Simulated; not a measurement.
# AlAgTe2: the cost of one run

Computed with an electronic-structure code (DFT PBE, scalar-relativistic, plane waves, PAW, unless a step's input says otherwise).

## (1) Starting point

The structure is tetragonal, space group I-42d (No. 122). The conventional cell has a = 6.296 Å, b = 6.296 Å, c = 11.830 Å, α = 90.00°, β = 90.00°, γ = 90.00°. Al (site symmetry -4) has 4 Te at 2.64 Å as nearest neighbours. Ag (site symmetry -4) is surrounded by 4 Te at 2.71 Å. Te (site symmetry 2) has 2 Al at 2.64 Å and 2 Ag at 2.71 Å as nearest neighbours.

As a file:

```xyz
16
Lattice="3.1480 -3.1480 5.9150 3.1480 -3.1480 -5.9150 6.2960 6.2960 0.0000" Properties=species:S:1:pos:R:3 pbc="T T T"
Al    3.1480   -3.1480    0.0000
Al    3.1480    3.1480    0.0000
Al    3.1480    0.0000    2.9575
Al    6.2960    3.1480   -2.9575
Ag    0.0000    0.0000    0.0000
Ag    6.2960    0.0000    0.0000
Ag    3.1480    0.0000   -2.9575
Ag    6.2960    3.1480    2.9575
Te    4.7850   -1.5740   -4.4363
Te    7.9330    1.5740    1.4788
Te    7.8700   -1.6370   -1.4787
Te    7.8700    4.6590   -1.4788
Te    4.6590   -1.5740    1.4788
Te    7.8070    1.5740   -4.4362
Te    4.7220   -4.6590   -1.4788
Te    4.7220    1.6370   -1.4787
```

The cell is taken as given, not relaxed at this level.

## (2) The perfect supercell on the trajectory's mesh

Contents of input.yaml:

```yaml
crystal:
  lattice:
    - [3.148, -3.148, 5.915]
    - [3.148, -3.148, -5.915]
    - [6.296, 6.296, 0.0]
  atoms:
    - { symbol: Al, position: [0.5, 0.5, 0.0] }
    - { symbol: Al, position: [0.0, 0.0, 0.5] }
    - { symbol: Al, position: [0.5, 0.0, 0.25] }
    - { symbol: Al, position: [0.0, 0.5, 0.75] }
    - { symbol: Ag, position: [0.0, 0.0, 0.0] }
    - { symbol: Ag, position: [0.5, 0.5, 0.5] }
    - { symbol: Ag, position: [0.0, 0.5, 0.25] }
    - { symbol: Ag, position: [0.5, 0.0, 0.75] }
    - { symbol: Te, position: [0.13, 0.88, 0.255] }
    - { symbol: Te, position: [0.63, 0.38, 0.755] }
    - { symbol: Te, position: [0.63, 0.88, 0.495] }
    - { symbol: Te, position: [0.13, 0.38, 0.995] }
    - { symbol: Te, position: [0.62, 0.37, 0.245] }
    - { symbol: Te, position: [0.12, 0.87, 0.745] }
    - { symbol: Te, position: [0.62, 0.87, 0.005] }
    - { symbol: Te, position: [0.12, 0.37, 0.505] }
  symmetry: { detect: false }
basis:
  ecutwfc: 420
kpoints:
  mp_grid: { grid: [2, 2, 2], shift: [0.5, 0.5, 0.5] }
hamiltonian:
  xc: pbe
scf:
  occupations: { method: gaussian, width: 0.1 }
output:
  forces: true
  stress: true
  eigenvalues: true
```

Run with:

```sh
$ dft run input.yaml --threads 4 --pin off --max-ram 5120MiB --backend cpu --events-out ev --progress --plain --runs-dir out
```

Q: Estimate wall time and peak memory on 4 threads of Intel Xeon Platinum 8488C (Sapphire Rapids), shared host.

About 4.7 s, with a peak of 1.4 GiB.
